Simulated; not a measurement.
# Elastic constants of Li$_{3}$ClO at -2.0 GPa (stress–strain coefficients): input and output

Level of theory: DFT PBE, scalar-relativistic, plane waves, PAW.

Launched with:
```bash
dft run input.yaml --threads 1 --pin off --max-ram 1228MiB --backend cpu --events-out ev --progress --plain --runs-dir out
```

Input (bare energies are in eV):
```yaml
crystal:
  lattice:
    - [3.94, 0.0, 0.0]
    - [0.0, 3.94, 0.0]
    - [0.0, 0.0, 3.94]
  atoms:
    - { symbol: Cl, position: [0.0, 0.0, 0.0] }
    - { symbol: O, position: [0.5, 0.5, 0.5] }
    - { symbol: Li, position: [0.5, 0.5, 0.0] }
    - { symbol: Li, position: [0.5, 0.0, 0.5] }
    - { symbol: Li, position: [0.0, 0.5, 0.5] }
basis:
  ecutwfc: 420
kpoints:
  mp_grid: { grid: [6, 6, 6] }
hamiltonian:
  xc: pbe
scf:
  occupations: { method: fixed }
output:
  forces: true
  stress: true
  eigenvalues: true
elastic:
  mode: relaxed_ion
  stencil: two_point
```

From the output:
```
--- Elastic constants: 2 strain directions × 2 members + reference (group order 48) ---
  dense FFT box of the reference and of every strained cell: 27×27×27
  strains applied: 11, 23; error gains: componentwise 1.00 (the most a stress slope's error grows in a printed constant), spectral 1.73 (1 for all six strains in a standard setting)
  C = ∂σ_k/∂η_j (tension-positive GPa; Voigt order 11 22 33 23 13 12):
        78.402     27.150     27.150     -0.000     -0.000     -0.000
        27.150     78.402     27.150     -0.000     -0.000     -0.000
        27.150     27.150     78.402     -0.000     -0.000     -0.000
        -0.000     -0.000     -0.000     42.124      0.000      0.000
        -0.000     -0.000      0.000      0.000     42.124      0.000
        -0.000      0.000      0.000      0.000      0.000     42.124
  reference stress σ⁰ (GPa):      1.998      1.998      1.998     -0.000     -0.000      0.000
  C* (energy form; C + prestress term) asymmetry max|C*_kj − C*_jk| = 7.105e-15 GPa — a small one proves nothing (zero by symmetry where the batch's group is 432, −43m or m−3m); a large one is finite-difference/SCF noise where every solve ...
  moduli (Voigt/Reuss/Hill, GPa): K = 44.23/44.23/44.23   G = 35.52/33.50/34.51   E = 82.16   ν = 0.190
  mechanically stable: yes (min eigenvalue of sym C = 42.12 GPa)
  strain η (Voigt 11):  stress-route row diagonal C_11 = 78.40 GPa, energy-path curvature d²(F+E_count+ΔE)/dδ²/Ω₀ = 79.01 GPa
         δ    σ_11 (GPa) F (eV) n_scf n_hpsi n_pw
    -2.000e-3       1.8391       -2267.6109275       9   11789   1213   relax 0 steps, max|allowed force component| 1.07e-29 eV/Å
     2.000e-3       2.1527       -2267.6078656       9   12399   1222   relax 0 steps, max|allowed force component| 1.09e-29 eV/Å
  strain η (Voigt 23):  stress-route row diagonal C_44 = 42.12 GPa, energy-path curvature d²(F+E_count+ΔE)/dδ²/Ω₀ = 41.20 GPa
         δ    σ_23 (GPa) F (eV) n_scf n_hpsi n_pw
    -2.000e-3      -0.0842       -2267.6094331       8   15219   1222   relax 0 steps, max|allowed force component| 8.93e-29 eV/Å
     2.000e-3       0.0842       -2267.6094331       9   16233   1222   relax 0 steps, max|allowed force component| 9.48e-29 eV/Å
```

The run took 28 s on 1 thread of Arm Neoverse N1, with other jobs on the host, peak memory 0.34 GiB.

The cell is the ideal cubic antiperovskite prototype; whether it is the stable structure of this composition wasn't checked.